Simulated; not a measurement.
This log comes from an electronic-structure code, run on an ordered 8-atom cell of Al3InAs4 on the zincblende lattice (P-4m2). The starting cell comes from a relaxation with PBE.

The cell given to it:
```cif
data_structure
_symmetry_space_group_name_H-M 'P 1'
_symmetry_Int_Tables_number 1
_cell_length_a 4.1273
_cell_length_b 4.1273
_cell_length_c 11.6791
_cell_angle_alpha 90.000
_cell_angle_beta 90.000
_cell_angle_gamma 90.000
_cell_volume 198.95
loop_
_atom_site_label
_atom_site_type_symbol
_atom_site_fract_x
_atom_site_fract_y
_atom_site_fract_z
_atom_site_occupancy
Al1 Al 0.00000 0.00000 0.75918 1
As1 As 0.00000 0.50000 0.87962 1
Al2 Al 0.50000 0.50000 0.00000 1
As2 As 0.50000 0.00000 0.12038 1
Al3 Al 0.00000 0.00000 0.24082 1
As3 As 0.00000 0.50000 0.35921 1
In1 In 0.50000 0.50000 0.50000 1
As4 As 0.50000 0.00000 0.64079 1
```

Abridged output:
```
Pseudopotential: Al, paw, valence charge 3, recommended cutoff 500 eV
Pseudopotential: As, paw, valence charge 15, recommended cutoff 500 eV
Pseudopotential: In, paw, valence charge 13, recommended cutoff 500 eV
Crystal: 8 atoms, lattice volume = 198.952 Å³
Basis set: ecut = 500 eV, 5075 PW (Γ)
Bands: 50, of which v1, the nominal top of the filled ones, is band 41 counted from 1 (40 counted from 0)
Symmetry: 8 space group operations
Space group: P-4m2 (ITA 115)
k-points: 20 of 72
preconditioner: auto → Resta (q_TF=auto, 2.354 Å⁻¹)  ε∞=3.3  [insulator: Δε(μ)=1.545 eV  σ=0.020 eV  ℏωp=17.1 eV]
SCF 1 converged in 8 iterations: F = -26695.764864 eV  dr2 = 5.75e-9
relax step 1: F+E_penalty+E_count = -26695.76486434 eV  max|allowed force component| = 5.007e-2 eV/Å  Δτ_max = 0.0000 Å  P = -1.936 GPa  Ω = 198.952 Å³
SCF 2 converged in 6 iterations: F = -26695.791280 eV  dr2 = 4.06e-7
relax step 2: F+E_penalty+E_count = -26695.79127957 eV  max|allowed force component| = 2.456e-1 eV/Å  Δτ_max = 0.0323 Å  P = +0.567 GPa  Ω = 191.888 Å³
SCF 3 converged in 6 iterations: F = -26695.800389 eV  dr2 = 5.08e-8
relax step 3: F+E_penalty+E_count = -26695.80038890 eV  max|allowed force component| = 3.057e-2 eV/Å  Δτ_max = 0.0323 Å  P = +0.027 GPa  Ω = 193.201 Å³
SCF 4 converged in 5 iterations: F = -26695.800664 eV  dr2 = 2.89e-8
relax step 4: F+E_penalty+E_count = -26695.80066381 eV  max|allowed force component| = 7.692e-3 eV/Å  Δτ_max = 0.0065 Å  P = -0.021 GPa  Ω = 193.342 Å³
SCF 5 converged in 5 iterations: F = -26695.800678 eV  dr2 = 6.90e-10
relax step 5: F+E_penalty+E_count = -26695.80067816 eV  max|allowed force component| = 1.165e-4 eV/Å  Δτ_max = 0.0008 Å  P = +0.001 GPa  Ω = 193.284 Å³
SCF 6 converged in 4 iterations: F = -26695.800311 eV  dr2 = 3.04e-11
relax step 6: F+E_penalty+E_count = -26695.80031108 eV  max|allowed force component| = 1.107e-4 eV/Å  Δτ_max = 0.0000 Å  P = -0.000 GPa  Ω = 193.284 Å³  (SCF on a basis re-selected at this cell)
Free energy (F): -26695.800311 eV
Fermi energy:    7.408899 eV
--- Stress (GPa, compression-positive) ---
       -0.000315       0.000000       0.000000
        0.000000      -0.000315       0.000000
        0.000000       0.000000       0.000263
  P = ⅓ Tr σ = -0.0001 GPa (-0.001 kbar)
--- Relaxed structure (5 steps of the walk, 5 accepted, 1 SCFs on fresh bases) ---
  F+E_penalty+E_count = -26695.80031108 eV   max|allowed force component| = 1.107e-4 eV/Å
  cell:  # Å, volume = 193.2840 Å³
    - [4.086993, 0.000000, 0.000000]
    - [0.000000, 4.086993, 0.000000]
    - [0.000000, 0.000000, 11.571456]
  atoms:
    - { symbol: Al, position: [0.000000, 0.000000, 0.758855] }
    - { symbol: As, position: [0.000000, 0.500000, 0.879459] }
    - { symbol: Al, position: [0.500000, 0.500000, 0.000000] }
    - { symbol: As, position: [0.500000, 0.000000, 0.120541] }
    - { symbol: Al, position: [0.000000, 0.000000, 0.241145] }
    - { symbol: As, position: [0.000000, 0.500000, 0.359616] }
    - { symbol: In, position: [0.500000, 0.500000, 0.500000] }
    - { symbol: As, position: [0.500000, 0.000000, 0.640384] }
```

Question: Write the input file that gave this output.

Answer:
```yaml
crystal:
  # lattice and atoms as above
kpoints:
  mp_grid: { grid: [6, 6, 2] }
hamiltonian:
  xc: r2scan
scf:
  occupations: { method: fermi_dirac, width: 0.02 }
relax:
  f_tol: 0.005
  cell: {}
```
The cutoff of 500 eV is the one that these potentials recommend for a meta-GGA. The relax steps with a changing cell volume need the relax block with cell. Close relatives of this functional can't be ruled out from these lines alone. Keys that only write grids to files are left aside. Not every key shows in the log; this is the file that was used.

Run as `dft run input.yaml --threads 4 --pin off --max-ram 6451MiB --backend cpu --events-out ev --progress --plain --runs-dir out`.

Question: What wall time did it need on 4 threads of Arm Neoverse V1 (shared host), load about 0.4 per core, and what peak of host memory did it reach?

Answer: About 51 s, with a peak of 0.93 GiB.

Note: simulated data, non-magnetic, for a generated structure that need not be the stable one.
